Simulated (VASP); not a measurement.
A run of VASP 6.6.1 is set up as follows.

The input INCAR:

```
SYSTEM = CeTe
  PREC = Accurate
  ENCUT = 520
  EDIFF = 1E-7
  ISMEAR = 0
  SIGMA = 0.05
  LREAL = .FALSE.
  LASPH = .TRUE.
  NELM = 150
  ALGO = Fast
  ISIF = 2
  LWAVE = .FALSE.
  LCHARG = .FALSE.
  ISPIN = 2
  MAGMOM = 1 0
  LORBIT = 11
  LMAXMIX = 6
  LDAU = .TRUE.
  LDAUTYPE = 1
  LDAUL = 3 -1
  LDAUU = 2 0
  LDAUJ = 0.9 0
  LDAUPRINT = 1
  GGA = PE
  NBANDS = 20
```

KPOINTS

```
regular mesh
0
G
  5 5 5
  0 0 0
```

File POSCAR:

```
CeTe
1.0
    0.0000000000      3.1729987200      3.1729987200
    3.1729987200      0.0000000000      3.1729987200
    3.1729987200      3.1729987200      0.0000000000
Ce Te
1 1
Direct
    0.5000000000      0.5000000000      0.5000000000
    0.0000000000      0.0000000000      0.0000000000
```

Potentials or basis: VASP PAW PBE potentials, release 64 (Ce, Te).

Run with:

```console
$ cat potpaw_PBE.64/Ce/POTCAR potpaw_PBE.64/Te/POTCAR > POTCAR
$ mpirun -np 1 vasp_std > vasp.out
```

**Question.** What does it give for the site moments?

**Answer.** Ce +0.27; Te -0.01 μB.

**Question.** Predict the pressure.

**Answer.** -0.3 GPa.

**Question.** Estimate the net moment.

**Answer.** 0.30 μB per cell.

Eigenvalues of the final occupation matrices:
```tsv
site	spin	trace	eigenvalues
site 1 f	1	0.68	0.02 0.02 0.02 0.04 0.20 0.20 0.20
site 1 f	2	0.42	0.02 0.02 0.02 0.04 0.04 0.04 0.24
```

Caveat: the magnetic or orbital state may not be the lowest; spin-orbit coupling is left out, which moves the levels of the heavy elements. The state reached can hang on the start; a lower one may exist.

Time and hardware: the PBE+U single point behind this (2 atoms in its input) took 1.7 min on one MPI rank of Intel Xeon 6975P-C (Granite Rapids). The host was shared, so the time is rough.
